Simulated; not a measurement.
# How much does Ni in Al(111), 2x2 scatter?, part 2 of 3

How strong a scatterer is Ni in Al(111), 2x2, and does relaxation matter?

unnamed code; plane-wave DFT, PBE, PAW files, collinear spin; ballistic transport by layer matching (Landauer), zero bias; PAW set soft_1 (the session's first sound run).

So far, resistivity per at.% scaled from this dense plane, with the factor 3/4 for isotropic scattering (µΩ cm): step 3 (resistance at ideal sites) 2.85.

### 4. Relaxing the neighbours

The neighbours of the defect are let go while the lead's layers stay on their sites, since a lead must repeat to 0.01 Å.

This step: plane-wave DFT, PBE, PAW files, collinear spin; relaxation with the lead's layers held; PAW set soft_1.

The input, input.yaml:

```yaml
crystal:
  lattice:
    - [5.7246940741, 0.0, 0.0]
    - [-2.862347037, 4.957730497, 0.0]
    - [-1.4311735185, 0.8262884162, 25.7080622609]
  atoms:
    - { symbol: Al, position: [0.0075757576, 0.9924242424, 0.0454545455] }
    - { symbol: Al, position: [0.0075757576, 0.4924242424, 0.0454545455] }
    - { symbol: Al, position: [0.5075757576, 0.9924242424, 0.0454545455] }
    - { symbol: Al, position: [0.5075757576, 0.4924242424, 0.0454545455] }
    - { symbol: Al, position: [0.1893939394, 0.3106060606, 0.1363636364] }
    - { symbol: Al, position: [0.1893939394, 0.8106060606, 0.1363636364] }
    - { symbol: Al, position: [0.6893939394, 0.3106060606, 0.1363636364] }
    - { symbol: Al, position: [0.6893939394, 0.8106060606, 0.1363636364] }
    - { symbol: Al, position: [0.3712121212, 0.1287878788, 0.2272727273] }
    - { symbol: Al, position: [0.3712121212, 0.6287878788, 0.2272727273] }
    - { symbol: Al, position: [0.8712121212, 0.1287878788, 0.2272727273] }
    - { symbol: Al, position: [0.8712121212, 0.6287878788, 0.2272727273] }
    - { symbol: Al, position: [0.053030303, 0.946969697, 0.3181818182] }
    - { symbol: Al, position: [0.053030303, 0.446969697, 0.3181818182] }
    - { symbol: Al, position: [0.553030303, 0.946969697, 0.3181818182] }
    - { symbol: Al, position: [0.553030303, 0.446969697, 0.3181818182] }
    - { symbol: Al, position: [0.2348484848, 0.2651515152, 0.4090909091] }
    - { symbol: Al, position: [0.2348484848, 0.7651515152, 0.4090909091] }
    - { symbol: Al, position: [0.7348484848, 0.2651515152, 0.4090909091] }
    - { symbol: Al, position: [0.7348484848, 0.7651515152, 0.4090909091] }
    - { symbol: Ni, position: [0.4166666667, 0.0833333333, 0.5], spin: 1.0 }
    - { symbol: Al, position: [0.4166666667, 0.5833333333, 0.5] }
    - { symbol: Al, position: [0.9166666667, 0.0833333333, 0.5] }
    - { symbol: Al, position: [0.9166666667, 0.5833333333, 0.5] }
    - { symbol: Al, position: [0.0984848485, 0.9015151515, 0.5909090909] }
    - { symbol: Al, position: [0.0984848485, 0.4015151515, 0.5909090909] }
    - { symbol: Al, position: [0.5984848485, 0.9015151515, 0.5909090909] }
    - { symbol: Al, position: [0.5984848485, 0.4015151515, 0.5909090909] }
    - { symbol: Al, position: [0.2803030303, 0.2196969697, 0.6818181818] }
    - { symbol: Al, position: [0.2803030303, 0.7196969697, 0.6818181818] }
    - { symbol: Al, position: [0.7803030303, 0.2196969697, 0.6818181818] }
    - { symbol: Al, position: [0.7803030303, 0.7196969697, 0.6818181818] }
    - { symbol: Al, position: [0.4621212121, 0.0378787879, 0.7727272727] }
    - { symbol: Al, position: [0.4621212121, 0.5378787879, 0.7727272727] }
    - { symbol: Al, position: [0.9621212121, 0.0378787879, 0.7727272727] }
    - { symbol: Al, position: [0.9621212121, 0.5378787879, 0.7727272727] }
    - { symbol: Al, position: [0.1439393939, 0.8560606061, 0.8636363636] }
    - { symbol: Al, position: [0.1439393939, 0.3560606061, 0.8636363636] }
    - { symbol: Al, position: [0.6439393939, 0.8560606061, 0.8636363636] }
    - { symbol: Al, position: [0.6439393939, 0.3560606061, 0.8636363636] }
    - { symbol: Al, position: [0.3257575758, 0.1742424242, 0.9545454545] }
    - { symbol: Al, position: [0.3257575758, 0.6742424242, 0.9545454545] }
    - { symbol: Al, position: [0.8257575758, 0.1742424242, 0.9545454545] }
    - { symbol: Al, position: [0.8257575758, 0.6742424242, 0.9545454545] }
magnetization:
  spin_polarized: true
kpoints:
  mp_grid: { grid: [5, 5, 1] }
hamiltonian:
  xc: pbe
  pseudopotentials: { kind: paw, paw: { folder: soft_1 } }
scf:
  occupations: { method: fermi_dirac, width: 0.1 }
relax:
  f_tol: 0.03
  max_steps: 40
  constraints:
    - { sites: [0, 1, 2, 3, 4, 5, 6, 7, 8, 9, 10, 11, 32, 33, 34, 35, 36, 37, 38, 39, 40, 41, 42, 43] }
```

Launch:

```console
$ dft run input.yaml --threads 4 --pin off --max-ram 15360MiB --backend cpu --events-out ev --progress --plain --runs-dir out
```

Numbers of over 12 decimals in the logs are rounded to 6 here.

Output:

```text
[...]
Crystal: 44 atoms, lattice volume = 729.633 Å³
Basis set: ecut = 420 eV, 14337 PW (Γ), exchange–correlation on 80×80×360 points (8 copies of the dense FFT grid, shifted against one another)
Bands: 118, of which v1, the nominal top of the filled ones, is band 74 counted from 1 (73 counted from 0)
Symmetry: 4 space group operations
[...]
k-points: 9 of 25
[...]
Starting moments: Σ|m| = 1 μB on 1 of 44 sites
[...]
SCF iter   1: F=—  HF=-28953.040313 eV  |F-HF|=—  |Δ(HF+E_count)|=         —  Δρ=1.19e-2 (↑1.19e-2 ↓1.18e-2)  dr2=9.81e0  dr2_m=8.87e-2  M=0.624 μB ∫|m|=0.930 μB  β_m=0.30  ethr=3.10e-3  ⟨swp⟩=6.8  Hψ=9840  notcnv=0  defer=26
[...]
SCF iter  12: F=-28952.921300 eV  HF=-28952.921301 eV  |F-HF|=5.91e-9  |Δ(HF+E_count)|=   1.72e-8  Δρ=5.79e-7 (↑5.41e-7 ↓5.79e-7)  dr2=7.58e-9  dr2_m=5.10e-11  M=0.000 μB ∫|m|=0.000 μB  ethr=3.79e-11  ⟨swp⟩=1.0  Hψ=5830  notcnv=0
[...]
SCF 1 converged in 12 iterations: F = -28952.921300 eV  dr2 = 7.58e-9
[...]
relax step   1: F+E_penalty+E_count = -28952.92130050 eV  Δ(F+E_penalty+E_count) = +0.000e0 eV  max|allowed force component| = 4.338e-1 eV/Å  Δτ_max = 0.0000 Å  (12 SCF iters, dr2 threshold 2.25e-5 eV, accepted)
[...]
Starting moments: Σ|m| = 1 μB on 1 of 44 sites; this step starts from the density that it was given
[...]
iter 1 solved again at ethr=6.02e-4 eV; its pass at ethr=3.10e-3 eV (dr2=8.84e-1 eV) is discarded
SCF iter   1: F=—  HF=-28953.192836 eV  |F-HF|=—  |Δ(HF+E_count)|=         —  Δρ=1.86e-3 (↑1.86e-3 ↓1.86e-3)  dr2=1.26e0  dr2_m=1.21e-9  M=0.000 μB ∫|m|=0.000 μB  β_m=0.30  ethr=6.02e-4  ⟨swp⟩=1.2  Hψ=7804  notcnv=0  defer=180
eigensolver tolerance schedule calibrated: the retry pair's looser diagonalisation under-reported the residual by θ = 0.30 (0.42/decade); ethr = c·dr2/N_el runs at the constant in force after the calibration composes with the one it found (an armed cap, an earlier calibration), c = 5.7e-3
[...]
SCF iter   2: F=—  HF=-28953.147949 eV  |F-HF|=—  |Δ(HF+E_count)|=   4.49e-2  Δρ=1.22e-3 (↑1.22e-3 ↓1.22e-3)  dr2=6.82e-1  dr2_m=1.32e-9  M=0.000 μB ∫|m|=0.000 μB  β_m=0.57  ethr=4.87e-5  ⟨swp⟩=2.0  Hψ=2354  notcnv=0  defer=180
[...]
SCF iter   9: F=-28953.105925 eV  HF=-28953.105925 eV  |F-HF|=1.75e-7  |Δ(HF+E_count)|=   2.01e-6  Δρ=2.00e-6 (↑1.99e-6 ↓2.00e-6)  dr2=1.72e-7  dr2_m=7.16e-14  M=0.000 μB ∫|m|=0.000 μB  ethr=9.42e-11  ⟨swp⟩=1.0  Hψ=6280  notcnv=0
the starting moments were not kept: the SCF closed with an absolute magnetisation of 5.6e-7 μB, where they sum to 1 μB in size (1 site). That is at most 0.1 of that sum. Measured as dr2_m measures the in/out step, that magnetisation stands 6.6e-14 eV from none, at or under the dr2_threshold of 1.2e-5 eV: it is no larger than a step whose dr2_m would equal this threshold.
SCF 2 converged in 9 iterations: F = -28953.105925 eV  dr2 = 1.72e-7
relax step   2: F+E_penalty+E_count = -28953.10592501 eV  Δ(F+E_penalty+E_count) = -1.846e-1 eV  max|allowed force component| = 1.385e-1 eV/Å  Δτ_max = 0.1419 Å  (9 SCF iters, dr2 threshold 1.18e-5 eV, accepted)
SCF iter   1: F=—  HF=-28953.114850 eV  |F-HF|=—  |Δ(HF+E_count)|=         —  Δρ=2.74e-4 (↑2.74e-4 ↓2.74e-4)  dr2=2.92e-2  dr2_m=4.07e-12  M=0.000 μB ∫|m|=0.000 μB  β_m=0.65  ethr=1.82e-4  ⟨swp⟩=2.3  Hψ=3954  notcnv=0  defer=186
[...]
SCF iter   8: F=-28953.112612 eV  HF=-28953.112613 eV  |F-HF|=5.22e-7  |Δ(HF+E_count)|=   6.36e-8  Δρ=3.25e-6 (↑3.25e-6 ↓3.25e-6)  dr2=5.38e-7  dr2_m=6.67e-15  M=-0.000 μB ∫|m|=0.000 μB  ethr=1.59e-10  ⟨swp⟩=1.1  Hψ=5650  notcnv=0
[...]
SCF 3 converged in 8 iterations: F = -28953.112612 eV  dr2 = 5.38e-7
relax step   3: F+E_penalty+E_count = -28953.11261201 eV  Δ(F+E_penalty+E_count) = -6.687e-3 eV  max|allowed force component| = 1.133e-2 eV/Å  Δτ_max = 0.0298 Å  (8 SCF iters, dr2 threshold 1.20e-6 eV, accepted)
[...]
SCF iter   2: F=-28953.112612 eV  HF=-28953.112613 eV  |F-HF|=5.21e-8  |Δ(HF+E_count)|=   5.52e-9  Δρ=6.87e-7 (↑6.87e-7 ↓6.86e-7)  dr2=5.43e-8  dr2_m=3.20e-15  M=-0.000 μB ∫|m|=0.000 μB  ethr=2.23e-11  ⟨swp⟩=1.4  Hψ=4752  notcnv=0
[...]
SCF 4 converged in 2 iterations: F = -28953.112612 eV  dr2 = 5.43e-8
relax step   4: F+E_penalty+E_count = -28953.11261246 eV  Δ(F+E_penalty+E_count) = -4.535e-7 eV  max|allowed force component| = 1.135e-2 eV/Å  Δτ_max = 0.0000 Å  (2 SCF iters, accepted)
SCF converged after 2 iterations
Magnetization: -0.0000 μB (73.5000 up, 73.5000 down)
Absolute magnetization: 0.0000 μB (∫|ρ↑−ρ↓|, with the PAW one-centre terms)
[...]
Per-site moments (μB) at R_I (Å): [(5.929210794634622e-10, 1.180718), (3.3828754376309413e-10, 1.180718), (4.115637251686709e-10, 1.180718), (5.929211471658558e-10, 1.180718), (-1.6243339992836413e-9, 1.180718), (9.19318663086687e-10, 1.180718), (9.193185931027854e-10, 1.180718), (5.132391265228543e-10, 1.180718), (1.5578704751370924e-9, 1.180718), (-1.2772938144935249e-11, 1.180718), (-1.2772826903634068e-11, 1.1807 [...]
Free energy (F): -28953.112612 eV
[...]
Internal energy: -28952.460138 eV  (E = F + TS)
E sigma→0 (E₀):  -28952.786375 eV
Entropy (-TS):   -0.652474 eV (-14.829 meV/atom)
Fermi energy:    8.029813 eV
[...]
--- Forces (eV/Å), atoms counted from 1 ---
  atom   1  Al     0.01609020     0.00417836     0.00129750
  atom   2  Al    -0.00918215     0.00530132     0.00091444
  atom   3  Al    -0.02254289     0.01301514     0.01066399
  atom   4  Al     0.00442654    -0.01602370     0.00129750
  atom   5  Al     0.01409347    -0.00813687    -0.00943680
  atom   6  Al     0.00967603     0.02742237    -0.02286983
  atom   7  Al    -0.01891045    -0.02209087    -0.02286983
  atom   8  Al    -0.01139925     0.00658136    -0.03779016
  atom   9  Al     0.00807471    -0.00466194     0.09964259
  atom  10  Al    -0.00166481     0.00002120     0.13850114
  atom  11  Al    -0.00085076     0.00143116     0.13850114
  atom  12  Al    -0.00710605     0.00410268     0.13701735
  atom  13  Al     0.00120733     0.00049760    -0.01004379
  atom  14  Al     0.00035624    -0.00020568    -0.00248114
  atom  15  Al    -0.00048050     0.00027742    -0.00900871
  atom  16  Al     0.00017273    -0.00129438    -0.01004379
  atom  17  Al    -0.00960958     0.00554810     0.00578371
  atom  18  Al     0.00025749    -0.01134562     0.00538625
  atom  19  Al     0.00995434     0.00544981     0.00538625
  atom  20  Al     0.00072986    -0.00042138     0.01009532
  atom  21  Ni     0.00000000     0.00000000     0.00000000
  atom  22  Al     0.00000000     0.00000000     0.00000000
  atom  23  Al     0.00000000     0.00000000     0.00000000
  atom  24  Al     0.00000000     0.00000000     0.00000000
  atom  25  Al    -0.00995434    -0.00544981    -0.00538625
  atom  26  Al    -0.00072986     0.00042138    -0.01009532
  atom  27  Al     0.00960958    -0.00554810    -0.00578371
  atom  28  Al    -0.00025749     0.01134562    -0.00538625
  atom  29  Al     0.00048050    -0.00027742     0.00900871
  atom  30  Al    -0.00017273     0.00129438     0.01004379
  atom  31  Al    -0.00120733    -0.00049760     0.01004379
  atom  32  Al    -0.00035624     0.00020568     0.00248114
  atom  33  Al    -0.00807471     0.00466194    -0.09964259
  atom  34  Al     0.00166481    -0.00002120    -0.13850114
  atom  35  Al     0.00085076    -0.00143116    -0.13850114
  atom  36  Al     0.00710605    -0.00410268    -0.13701735
  atom  37  Al     0.01891045     0.02209087     0.02286983
  atom  38  Al     0.01139925    -0.00658136     0.03779016
  atom  39  Al    -0.01409347     0.00813687     0.00943680
  atom  40  Al    -0.00967603    -0.02742237     0.02286983
  atom  41  Al     0.02254289    -0.01301514    -0.01066399
  atom  42  Al    -0.00442654     0.01602370    -0.00129750
  atom  43  Al    -0.01609020    -0.00417836    -0.00129750
  atom  44  Al     0.00918215    -0.00530132    -0.00091444
  max |Σ_I F_I| component: 3.70e-17 eV/Å
--- Relaxed structure (4 steps of the walk, 4 accepted, 0 SCFs on fresh bases) ---
  F+E_penalty+E_count = -28953.11261246 eV   max|allowed force component| = 1.135e-2 eV/Å
  atoms:
    - { symbol: Al, position: [0.00757576, 0.992424, 0.0454545455] }
    - { symbol: Al, position: [0.00757576, 0.492424, 0.045455] }
    - { symbol: Al, position: [0.507576, 0.992424, 0.0454545455] }
    - { symbol: Al, position: [0.507576, 0.492424, 0.0454545455] }
    - { symbol: Al, position: [0.189394, 0.310606, 0.1363636364] }
    - { symbol: Al, position: [0.189394, 0.810606, 0.1363636364] }
    - { symbol: Al, position: [0.689394, 0.310606, 0.1363636364] }
    - { symbol: Al, position: [0.689394, 0.810606, 0.136364] }
    - { symbol: Al, position: [0.371212, 0.128788, 0.2272727273] }
    - { symbol: Al, position: [0.371212, 0.628788, 0.2272727273] }
    - { symbol: Al, position: [0.871212, 0.128788, 0.2272727273] }
    - { symbol: Al, position: [0.871212, 0.628788, 0.2272727273] }
    - { symbol: Al, position: [0.056466, 0.947888, 0.320233] }
    - { symbol: Al, position: [0.054055, 0.445945, 0.320629] }
    - { symbol: Al, position: [0.552582, 0.947418, 0.320332] }
    - { symbol: Al, position: [0.552112, 0.443534, 0.320233] }
    - { symbol: Al, position: [0.238706, 0.261294, 0.413951] }
    - { symbol: Al, position: [0.239064, 0.770681, 0.413994] }
    - { symbol: Al, position: [0.729319, 0.260936, 0.413994] }
    - { symbol: Al, position: [0.735111, 0.764889, 0.409678] }
    - { symbol: Ni, position: [0.416667, 0.083333, 0.5] }
    - { symbol: Al, position: [0.416667, 0.583333, 0.5] }
    - { symbol: Al, position: [0.916667, 0.083333, 0.5] }
    - { symbol: Al, position: [0.916667, 0.583333, 0.5] }
    - { symbol: Al, position: [0.104014, 0.905730, 0.586006] }
    - { symbol: Al, position: [0.098223, 0.401777, 0.590322] }
    - { symbol: Al, position: [0.594627, 0.905373, 0.586049] }
    - { symbol: Al, position: [0.594270, 0.395986, 0.586006] }
    - { symbol: Al, position: [0.280752, 0.219248, 0.679668] }
    - { symbol: Al, position: [0.281222, 0.723132, 0.679767] }
    - { symbol: Al, position: [0.776868, 0.218778, 0.679767] }
    - { symbol: Al, position: [0.779278, 0.720722, 0.679371] }
    - { symbol: Al, position: [0.462121, 0.037879, 0.772727] }
    - { symbol: Al, position: [0.462121, 0.537879, 0.772727] }
    - { symbol: Al, position: [0.962121, 0.037879, 0.772727] }
    - { symbol: Al, position: [0.962121, 0.537879, 0.7727272727] }
    - { symbol: Al, position: [0.143939, 0.856061, 0.863636] }
    - { symbol: Al, position: [0.143939, 0.356061, 0.863636] }
    - { symbol: Al, position: [0.643939, 0.856061, 0.863636] }
    - { symbol: Al, position: [0.643939, 0.356061, 0.863636] }
    - { symbol: Al, position: [0.325758, 0.174242, 0.954545] }
    - { symbol: Al, position: [0.325758, 0.674242, 0.954545] }
    - { symbol: Al, position: [0.825758, 0.174242, 0.954545] }
    - { symbol: Al, position: [0.825758, 0.674242, 0.954545] }
```

It took 87 s on 4 threads of Arm Neoverse V2, shared host; peak memory 2.9 GiB.

Step by step:

```
step  energy less that of the first step (eV)  largest force component (eV/Å)
   1                                   0.0000                          0.4338
   2                                  -0.1846                          0.1385
   3                                  -0.1913                          0.0113
   4                                  -0.1913                          0.0113
```

The run keeps the 4 symmetry operations that it works with, so distortions that break them were not tested.

The atoms that moved most (Å):

| atom | dx | dy | dz | length |
| --- | --- | --- | --- | --- |
| Al18 | 0.001 | 0.031 | 0.126 | 0.130 |
| Al19 | -0.027 | -0.017 | 0.126 | 0.130 |
| Al25 | 0.027 | 0.017 | -0.126 | 0.130 |
| Al28 | -0.001 | -0.031 | -0.126 | 0.130 |
| Al17 | 0.026 | -0.015 | 0.125 | 0.129 |
| Al27 | -0.026 | 0.015 | -0.125 | 0.129 |
| Al32 | -0.005 | 0.003 | -0.063 | 0.063 |
| Al14 | 0.005 | -0.003 | 0.063 | 0.063 |

This step gave:

```yaml
free_energy: -28953.1126 eV
energy_at_zero_smearing: -28952.7864 eV
fermi_energy: 8.030 eV
```

The largest force component on a free atom ends at 0.011 eV/Å, under the tolerance of 0.03, after 4 steps.

[end of part 2 of 3]

[Logs are printed without paths, hosts, clocks, repeated set-up lines and the standing remarks that a program may print on its own settings, such as how far it seeks lower states.]

[Hosts, paths, dates, database ids (printed as entryN), source tags and the programs' standing remarks are cut or masked in the printed files.]
